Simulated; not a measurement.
Method: DFT PBE, scalar-relativistic, plane waves, PAW. All cells share a 420 eV cutoff and Γ-centred k meshes spaced at most about 0.3 Å⁻¹ (about 0.25 or finer for metals, 2π included). No spin polarisation.

Temperature and zero-point effects are left out.

Compare these two cells of ZrTi₃C₂, each relaxed at this level.

1.

```
CELL_PARAMETERS angstrom
4.14887 0.00000 0.00000
0.00000 4.14887 0.00000
0.00000 0.00000 5.28796
ATOMIC_POSITIONS crystal
Zr 0.50000 0.50000 0.00000
Ti 0.00000 0.50000 0.50000
Ti 0.50000 0.00000 0.50000
Ti 0.00000 0.00000 0.00000
C 0.00000 0.00000 0.62959
C 0.00000 0.00000 0.37041
```

2.

```
CELL_PARAMETERS angstrom
5.51170 0.00000 0.00000
-2.75585 4.77327 0.00000
0.00000 0.00000 3.08162
ATOMIC_POSITIONS crystal
Zr 0.00000 0.00000 0.00000
Ti 0.50000 0.00000 0.50000
Ti 0.50000 0.50000 0.50000
Ti 0.00000 0.50000 0.50000
C 0.33333 0.66667 0.00000
C 0.66667 0.33333 0.00000
```

Question: Which would you expect to be lower, and how large is the difference?

Answer: Cell 2 is lower, by 238 meV/atom. Cell 1 has space group P4/mmm (No. 123), 15.2 Å³/atom and no gap on its mesh; cell 2 has space group P6/mmm (No. 191), 13.5 Å³/atom and no gap. Counting C atoms around Ti and Zr (those within 1.25 times the shortest such distance or 1.15 times the sum of covalent radii, 1.27 where that leaves under three; the shortest distance is added where it exceeds 1.18 times the sum of covalent radii; a slash parts the counts of unlike sites), cell 1 has Zr 8 from 3.5 Å, Ti 2/4 and cell 2 has Zr 6 from 3.2 Å, Ti 4. Cell 1 holds C–C pairs (shortest 1.37 Å); in cell 2 the shortest C–C distance is 3.08 Å. The denser one is the lower, and pressure would at first widen the difference. In cell 1, Zr is surrounded by 4 Ti at 2.93 Å and 8 Ti at 3.36 Å; Ti on a site of symmetry mmm is surrounded by 4 C at 2.18 Å, 4 Ti at 2.93 Å, 4 Ti at 3.36 Å and 4 Zr at 3.36 Å; around C lie 1 C at 1.37 Å, 1 Ti at 1.96 Å and 4 Ti at 2.18 Å; 1 more site not described. In cell 2, around Zr lie 2 Zr at 3.08 Å, 12 Ti at 3.16 Å and 6 C at 3.18 Å; Ti is surrounded by 4 C at 2.21 Å, 4 Ti at 2.76 Å, 2 Ti at 3.08 Å and 4 Zr at 3.16 Å; C is surrounded by 6 Ti at 2.21 Å, 5 C at 3.08–3.18 Å and 3 Zr at 3.18 Å. Both come from invented guesses. The lowest form computed isn't among them: it has space group P4/mmm (No. 123), 13.9 Å³/atom and lies 110 meV/atom below the best shown.

Cells relaxed within their symmetry can be saddle points. Some types were kept out of the candidates beforehand, so the set may lack a known form.
